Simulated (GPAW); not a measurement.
# RuN (F-43m) in GPAW: convergence with k mesh

Aim: find how far k mesh must go before the results for RuN settle, at PBE. This setting moves, with any that are tied to it; all else stays.

Program: GPAW 26.7.0. These are calculated values, not measurements. Logs are shortened: lines on timing, memory, paths and dates and some standing lists are left out, and cuts for length are marked. The log counts tension as positive stress, the text compression.

## (1) The crystal as given

Symmetry: F-43m, No. 216, cubic system. Conventional cell: a = 4.895 Å, b = 4.895 Å, c = 4.895 Å, α = 90.00°, β = 90.00°, γ = 90.00°. Ru (site symmetry -43m) is surrounded by 4 N at 2.12 Å. Around N (site symmetry -43m) lie 4 Ru at 2.12 Å.

The cell comes from a database or a generator and needn't be the stable form of this composition.

## (2) With k mesh 2 × 2 × 2

Contents of run.py:

```python
from ase.dft.bandgap import bandgap
from ase.io import read, write
from ase.units import GPa
from gpaw import GPAW, PW

atoms = read('RuN.xyz')

calc = GPAW(mode=PW(800),
            xc='PBE',
            kpts={'size': (2, 2, 2), 'gamma': True},
            occupations={'name': 'fermi-dirac', 'width': 0.05},
            nbands=21,
            convergence={'density': 1e-05, 'energy': 1e-05},
            maxiter=100,
            txt='gpaw.txt')
atoms.calc = calc
energy = atoms.get_potential_energy()
forces = atoms.get_forces()
stress = atoms.get_stress()
calc.write('gs.gpw')
write('result.traj', atoms)
print(f'Energy: {energy:.6f} eV')
print('Forces (eV/A):')
print(forces.round(4))
print('Stress (GPa):', (stress / GPa).round(3))
print('Fermi level:', round(calc.get_fermi_level(), 4), 'eV')
print(f'Gap: {bandgap(calc)[0]:.4f} eV, direct: {bandgap(calc, direct=True)[0]:.4f} eV')
```

Contents of RuN.xyz:

```xyz
2
Lattice="0.0000000000 2.4474395000 2.4474395000 2.4474395000 0.0000000000 2.4474395000 2.4474395000 2.4474395000 0.0000000000" Properties=species:S:1:pos:R:3 pbc="T T T"
Ru     0.0000000000      0.0000000000      0.0000000000
N      1.2237197500      1.2237197500      1.2237197500
```

Potentials or basis: GPAW PAW data sets (gpaw-data 1.2.1), pw.

Run with:

```
> OMP_NUM_THREADS=1 python run.py
```

It took 3.8 s on 1 thread of Arm Neoverse V2, shared host; peak memory 0.15 GiB.

Results:

```yaml
Free_energy: -15.7620 eV
Pressure: -23.1 GPa
Band_gap_on_the_k_mesh: none (metal or under the smearing width)
```

## (3) With k mesh 3 × 3 × 3

run.py: that of step 2 with these lines changed.

```diff
@@ -9,3 +9,3 @@
             xc='PBE',
-            kpts={'size': (2, 2, 2), 'gamma': True},
+            kpts={'size': (3, 3, 3), 'gamma': True},
             occupations={'name': 'fermi-dirac', 'width': 0.05},
```

RuN.xyz is that of step 2.

Potentials or basis: GPAW PAW data sets (gpaw-data 1.2.1), pw.

Run with:

```
> OMP_NUM_THREADS=1 python run.py
```

It took 4.5 s on 1 thread of Arm Neoverse V2, shared host; peak memory 0.15 GiB.

Results:

```yaml
Free_energy: -16.5528 eV
Pressure: -34.6 GPa
Band_gap_on_the_k_mesh: none (metal or under the smearing width)
```

## (4) With k mesh 4 × 4 × 4

run.py: that of step 3 with these lines changed.

```diff
@@ -9,3 +9,3 @@
             xc='PBE',
-            kpts={'size': (3, 3, 3), 'gamma': True},
+            kpts={'size': (4, 4, 4), 'gamma': True},
             occupations={'name': 'fermi-dirac', 'width': 0.05},
```

RuN.xyz is that of step 3.

Run with:

```
> OMP_NUM_THREADS=1 python run.py
```

It took 7 s on 1 thread of Arm Neoverse V2, shared host; peak memory 0.15 GiB.

Results:

| Item | Value |
| --- | --- |
| Free energy | -16.6529 eV |
| Pressure | -34.8 GPa |
| Band gap on the k mesh | none (metal or under the smearing width) |

## (5) With k mesh 5 × 5 × 5

run.py: that of step 4 with these lines changed.

```diff
@@ -9,3 +9,3 @@
             xc='PBE',
-            kpts={'size': (4, 4, 4), 'gamma': True},
+            kpts={'size': (5, 5, 5), 'gamma': True},
             occupations={'name': 'fermi-dirac', 'width': 0.05},
```

RuN.xyz is that of step 4.

Run with:

```
> OMP_NUM_THREADS=1 python run.py
```

It took 8 s on 1 thread of Arm Neoverse V2, shared host; peak memory 0.15 GiB.

The run converged. Its results:

```
Free energy            : -16.6077 eV
Pressure               : -34.8 GPa
Band gap on the k mesh : none (metal or under the smearing width)
```

## (6) With k mesh 6 × 6 × 6

run.py: that of step 5 with these lines changed.

```diff
@@ -9,3 +9,3 @@
             xc='PBE',
-            kpts={'size': (5, 5, 5), 'gamma': True},
+            kpts={'size': (6, 6, 6), 'gamma': True},
             occupations={'name': 'fermi-dirac', 'width': 0.05},
```

RuN.xyz is that of step 5.

Potentials or basis: GPAW PAW data sets (gpaw-data 1.2.1), pw.

Run with:

```
> OMP_NUM_THREADS=1 python run.py
```

Wall time 12 s (1 thread of Arm Neoverse V2, shared host); peak memory 0.16 GiB.

The run converged. Its results:

| Property | Result |
| --- | --- |
| Free energy | -16.6265 eV |
| Pressure | -35.0 GPa |
| Band gap on the k mesh | none (metal or under the smearing width) |

## (7) With k mesh 7 × 7 × 7

run.py: that of step 6 with these lines changed.

```diff
@@ -9,3 +9,3 @@
             xc='PBE',
-            kpts={'size': (6, 6, 6), 'gamma': True},
+            kpts={'size': (7, 7, 7), 'gamma': True},
             occupations={'name': 'fermi-dirac', 'width': 0.05},
```

RuN.xyz is that of step 6.

Run with:

```
> OMP_NUM_THREADS=1 python run.py
```

It took 14 s on 1 thread of Arm Neoverse V2, shared host; peak memory 0.16 GiB.

Results (log left out):

```
Free energy            : -16.6188 eV
Pressure               : -34.8 GPa
Band gap on the k mesh : none (metal or under the smearing width)
```

## (8) With k mesh 9 × 9 × 9

run.py: that of step 7 with these lines changed.

```diff
@@ -9,3 +9,3 @@
             xc='PBE',
-            kpts={'size': (7, 7, 7), 'gamma': True},
+            kpts={'size': (9, 9, 9), 'gamma': True},
             occupations={'name': 'fermi-dirac', 'width': 0.05},
```

RuN.xyz is that of step 7.

Run with:

```
> OMP_NUM_THREADS=1 python run.py
```

Run time: 23 s. Hardware: 1 thread of Arm Neoverse V2, shared host; peak memory 0.17 GiB.

Results (log left out):

| Item | Value |
| --- | --- |
| Free energy | -16.6199 eV |
| Pressure | -34.8 GPa |
| Band gap on the k mesh | none (metal or under the smearing width) |

## (9) With k mesh 10 × 10 × 10

run.py: that of step 8 with these lines changed.

```diff
@@ -9,3 +9,3 @@
             xc='PBE',
-            kpts={'size': (9, 9, 9), 'gamma': True},
+            kpts={'size': (10, 10, 10), 'gamma': True},
             occupations={'name': 'fermi-dirac', 'width': 0.05},
```

RuN.xyz is that of step 8.

Potentials or basis: GPAW PAW data sets (gpaw-data 1.2.1), pw.

Run with:

```
> OMP_NUM_THREADS=1 python run.py
```

It took 30 s on 1 thread of Arm Neoverse V2, shared host; peak memory 0.18 GiB.

The run converged. Its results:

```yaml
Free_energy: -16.6160 eV
Pressure: -34.8 GPa
Band_gap_on_the_k_mesh: none (metal or under the smearing width)
```

## (10) With k mesh 13 × 13 × 13

run.py: that of step 9 with these lines changed.

```diff
@@ -9,3 +9,3 @@
             xc='PBE',
-            kpts={'size': (10, 10, 10), 'gamma': True},
+            kpts={'size': (13, 13, 13), 'gamma': True},
             occupations={'name': 'fermi-dirac', 'width': 0.05},
```

RuN.xyz is that of step 9.

Potentials or basis: GPAW PAW data sets (gpaw-data 1.2.1), pw.

Run with:

```
> OMP_NUM_THREADS=1 python run.py
```

gpaw.txt:

```text
__  _  _
 | _ |_)|_||  |
 |__||  | ||/\| - 26.7.0

Input parameters:
  mode=PW(ecut=800.0),
  convergence={'density': 1e-05, 'energy': 1e-05},
  kpts=MonkhorstPack(size=(13, 13, 13), gamma=True),
  maxiter=100,
  nbands=21,
  occupations=Occupations(name='fermi-dirac', width=0.05),
  xc=XC(name='PBE')

Diagonalizing LCAO Hamiltonian
Converting LCAO to pw mode

           N

       Ru

Atoms  # Å, Bohr magnetons
|   | symbol |        x |        y |        z |    initial magnetic moments |
|---|--------|----------|----------|----------|-----------------------------|
| 0 |     Ru | 0.000000 | 0.000000 | 0.000000 | ( 0.0000,  0.0000,  0.0000) |
| 1 |      N | 1.223720 | 1.223720 | 1.223720 | ( 0.0000,  0.0000,  0.0000) |

Unit cell  # Å
| periodic |        x |        y |        z |  lengths |    angles |
|----------|----------|----------|----------|----------|-----------|
|      yes | 0.000000 | 2.447440 | 2.447440 | 3.461202 | 60.000000 |
|      yes | 2.447440 | 0.000000 | 2.447440 | 3.461202 | 60.000000 |
|      yes | 2.447440 | 2.447440 | 0.000000 | 3.461202 | 60.000000 |

Number of symmetries: 24
Symmetry operations  # r_c * U_cc + t_c -> r_c
|    | kind |            matrix            |
|----|------|------------------------------|
|  0 |  E   |  1, 0, 0,  0, 1, 0,  0, 0, 1 |
|  1 |  σ   |  1, 0, 0,  0, 0, 1,  0, 1, 0 |
|  2 |  σ   |  1, 0,-1,  0, 1,-1,  0, 0,-1 |
|  3 |  C3  |  1, 0,-1,  0, 0,-1,  0, 1,-1 |
|  4 |  C3  |  1,-1, 0,  0,-1, 1,  0,-1, 0 |
|  5 |  σ   |  1,-1, 0,  0,-1, 0,  0,-1, 1 |
|  6 |  σ   |  0, 1, 0,  1, 0, 0,  0, 0, 1 |
|  7 |  C3  |  0, 1, 0,  0, 0, 1,  1, 0, 0 |
|  8 |  C2  |  0, 1,-1,  1, 0,-1,  0, 0,-1 |
|  9 |  S4  |  0, 1,-1,  0, 0,-1,  1, 0,-1 |
| 10 |  C3  |  0, 0, 1,  1, 0, 0,  0, 1, 0 |
| 11 |  σ   |  0, 0, 1,  0, 1, 0,  1, 0, 0 |
| 12 |  S4  |  0, 0,-1,  1, 0,-1,  0, 1,-1 |
| 13 |  C3  |  0, 0,-1,  0, 1,-1,  1, 0,-1 |
| 14 |  S4  |  0,-1, 1,  1,-1, 0,  0,-1, 0 |
| 15 |  C2  |  0,-1, 1,  0,-1, 0,  1,-1, 0 |
| 16 |  C3  |  0,-1, 0,  1,-1, 0,  0,-1, 1 |
| 17 |  S4  |  0,-1, 0,  0,-1, 1,  1,-1, 0 |
| 18 |  S4  | -1, 1, 0, -1, 0, 1, -1, 0, 0 |
| 19 |  C3  | -1, 1, 0, -1, 0, 0, -1, 0, 1 |
| 20 |  C3  | -1, 0, 1, -1, 1, 0, -1, 0, 0 |
| 21 |  S4  | -1, 0, 1, -1, 0, 0, -1, 1, 0 |
| 22 |  σ   | -1, 0, 0, -1, 1, 0, -1, 0, 1 |
| 23 |  C2  | -1, 0, 0, -1, 0, 1, -1, 1, 0 |

BZ-sampling:
  Number of BZ points: 2197
  Number of IBZ points: 84

  Monkhorst-Pack size: [13, 13, 13]
  Monkhorst-Pack shift: [0, 0, 0]

K-points  # in reciprocal-cell coordinates
|     |                                coordinates |     weight |
|-----|--------------------------------------------|------------|
|   0 | (  0.00000000,   0.00000000,   0.00000000) | 0.00045517 |
|   1 | (  0.07692308,   0.07692308,   0.00000000) | 0.00273100 |
|   2 | (  0.07692308,   0.07692308,   0.07692308) | 0.00364133 |
|   3 | (  0.15384615,   0.07692308,   0.07692308) | 0.00546199 |
|   4 | (  0.15384615,   0.15384615,   0.00000000) | 0.00273100 |
|   5 | (  0.15384615,   0.15384615,   0.07692308) | 0.01092399 |
|   6 | (  0.15384615,   0.15384615,   0.15384615) | 0.00364133 |
|   7 | (  0.23076923,   0.15384615,   0.07692308) | 0.01092399 |
|   8 | (  0.23076923,   0.15384615,   0.15384615) | 0.01092399 |
|   9 | (  0.23076923,   0.23076923,   0.00000000) | 0.00273100 |
| ... |                                            |            |
|  83 | (  0.46153846,   0.46153846,   0.46153846) | 0.00364133 |

Plane wave coefficients: 1524
Cutoff: 800.0 eV

Spin-components: 1 (collinear spins)
Bands:           21
Projectors:      11
Spin-degeneracy: 2
Datatype:        complex128

Parallelization:
  kpt:    1
  domain: 1
  band:   1

Density:
  Valence electrons: 21.0
  Components: 1
  Grid points: [24 24 24]
  Charge: 0.0  # |e|

Potential:
  Grid points: [24 24 24]

species:
  Ru:
    name:    Ruthenium
    Z:       44.0
    valence: 16
    core:    28
    charge:  0.0  # [|e|]
    compensation charges:
      type: gauss
      rc: 0.39  # [Å]
      lmax: 2
    cutoffs:
      filter: 2.16  # [Å]
      core: 1.30  # [Å]
    projectors
    | kind |    occ | energy [eV] | rcut [Å] |
    |------|--------|-------------|----------|
    |   4s |  2.000 |     -76.316 |    1.281 |
    |   5s |  1.000 |      -4.236 |    1.281 |
    |   4p |  6.000 |     -46.423 |    1.286 |
    |   5p |  0.000 |      -0.913 |    1.286 |
    |   4d |  7.000 |      -5.203 |    1.254 |
    |    d |        |      22.008 |    1.254 |

    Using partial waves for Ru as LCAO basis

  N:
    name:    Nitrogen
    Z:       7.0
    valence: 5
    core:    2
    charge:  0.0  # [|e|]
    compensation charges:
      type: gauss
      rc: 0.18  # [Å]
      lmax: 2
    cutoffs:
      filter: 1.11  # [Å]
      core: 0.96  # [Å]
    projectors
    | kind |    occ | energy [eV] | rcut [Å] |
    |------|--------|-------------|----------|
    |   2s |  2.000 |     -18.583 |    0.603 |
    |   2p |  3.000 |      -7.089 |    0.529 |
    |    s |        |       8.629 |    0.603 |
    |    p |        |      20.123 |    0.529 |
    |    d |        |       0.000 |    0.577 |

    Using partial waves for N as LCAO basis

Reference energy: -124726.846487  # eV

eigensolver:
  PPCG
  Converge bands: occupied
  niter=2

density mixing:
  MSR1-Mixer
  Pratt-step length: 0.05
  Maximum mixing coefficient: 0.75
  Old densities: 10
  SVD Regularization: 0.005
  Good broyden scale: 1.0
  Trust region scale: 1.0
  Backstep threshold: 4.0
  History deletion threshold: 6.0
  Fourier metric: weight=20.0, sigma=0.015

occupation numbers:
  Fermi-Dirac:
    width: 0.0500  # eV

poisson solver:
  ecut: 6400.0  # eV

xc functional:
  name: PBE with 2 nearest neighbor stencil

convergence criteria:
- Maximum integral of absolute [dens]ity change: 1e-05 electrons / valence electron
- Maximum [total energy] change in last 3 cyles: 1e-05 eV / valence electron
- Maximum integral of absolute [eigenst]ate change: 4e-08 eV^2 / valence electron
maximum number of iterations: 100

SCF iterations
|iter     | |      energy | eigst |  dens |
|---------|-|-------------|-------|-------|
|iter:   1| |  -18.884667 | +0.02 |       |
|iter:   2| |  -17.883377 | -2.06 | -0.91 |
|iter:   3| |  -16.638740 | -1.68 | -1.01 |
|iter:   4| |  -16.620104 | -3.35 | -1.60 |
|iter:   5| |  -16.612878 | -3.05 | -1.77 |
|iter:   6| |  -16.611981 | -4.63 | -2.57 |
|iter:   7| |  -16.612022 | -5.91 | -3.15 |
|iter:   8| |  -16.612031c| -6.54 | -3.62 |
|iter:   9| |  -16.612030c| -8.34c| -4.45 |
|iter:  10| |  -16.612031c| -8.11c| -5.13c|

Converged in 10 steps
Energy contributions relative to reference atoms: (reference = -124726.846487)

Energy contributions:
  Kinetic:         -13.970364
  Coulomb:           5.940426
  Zero:             -0.206768
  External:          0.000000
  Xc:               -8.369596
  Entropy:          -0.011457
  Spinorbit:         0.000000
  ----------------------------
  Free energy:     -16.617759
  Extrapolated:    -16.612031

dipole moment: (-18.125616, -18.125616, -18.125616)  # |e|*Ang

Fermi level: 7.036
Eigenvalues  # (at kpt = [0.000, 0.000, 0.000])
| band index |      eig [eV] | occ [0-2] |
|------------|---------------|-----------|
|          0 |       -65.788 |     2.000 |
|        ... |               |           |
|          2 |       -35.771 |     2.000 |
|          3 |       -35.771 |     2.000 |
|          4 |        -8.147 |     2.000 |
|          5 |         1.715 |     2.000 |
|          6 |         1.715 |     2.000 |
|          7 |         1.715 |     2.000 |
[... 8 lines left out ...]
|         16 |        20.539 |     0.000 |
|         17 |        24.328 |     0.000 |
|        ... |               |           |
|         20 |        26.147 |     0.000 |

No gap
No difference between direct/indirect transitions

Forces  # eV/Ang
|       x |       y |        z |
|---------|---------|----------|
| 0.00000 | 0.00000 | -0.00000 |  # Ru   0
| 0.00000 | 0.00000 |  0.00000 |  # N    1

Stress tensor  # eV/Ang^3
|         x |         y |         z |
|-----------|-----------|-----------|
|  0.217245 |  0.000000 | -0.000000 |
|  0.000000 |  0.217245 | -0.000000 |
| -0.000000 | -0.000000 |  0.217245 |

# Writing to gs.gpw (mode='')
```

stdout:

```text
Energy: -16.612031 eV
Forces (eV/A):
[[ 0.  0. -0.]
 [ 0.  0.  0.]]
Stress (GPa): [34.806 34.806 34.806 -0.    -0.     0.   ]
Fermi level: 7.0356 eV
Gap: 0.0000 eV, direct: 0.0000 eV
```

Run time: 51 s. Hardware: 1 thread of Arm Neoverse V2, shared host; peak memory 0.21 GiB.

Results:

```yaml
Free_energy: -16.6178 eV
Pressure: -34.8 GPa
Band_gap_on_the_k_mesh: none (metal or under the smearing width)
```

## (11) The series at a glance

```
      k mesh  energy less the tightest run, at zero smearing (meV/atom)  pressure (GPa)  SCF cycles  CPU time (s)  peak memory (GiB)
   2 × 2 × 2                                                     425.38          -23.06          10           3.8               0.15
   3 × 3 × 3                                                      33.48          -34.63          10           4.5               0.15
   4 × 4 × 4                                                     -17.87          -34.80          10             7               0.15
   5 × 5 × 5                                                       5.25          -34.77          10             8               0.15
   6 × 6 × 6                                                      -4.56          -34.96          10            12               0.16
   7 × 7 × 7                                                      -0.33          -34.78          10            14               0.16
   9 × 9 × 9                                                      -1.77          -34.83          10            23               0.17
10 × 10 × 10                                                       1.52          -34.80          10            30               0.18
13 × 13 × 13                                                       0.00          -34.81          10            51               0.21
```

Against the tightest run, the pressure stays within 0.1 GPa from 7 × 7 × 7 on. Not settled before the last step: the energy (to 1 meV/atom). Meshes of other sizes hit other points, so gaps and Fermi surfaces needn't settle smoothly. The tightest run that finished is the yardstick and may itself not be fully converged.

Caveats: the pressure on the cell as given is tens of GPa.
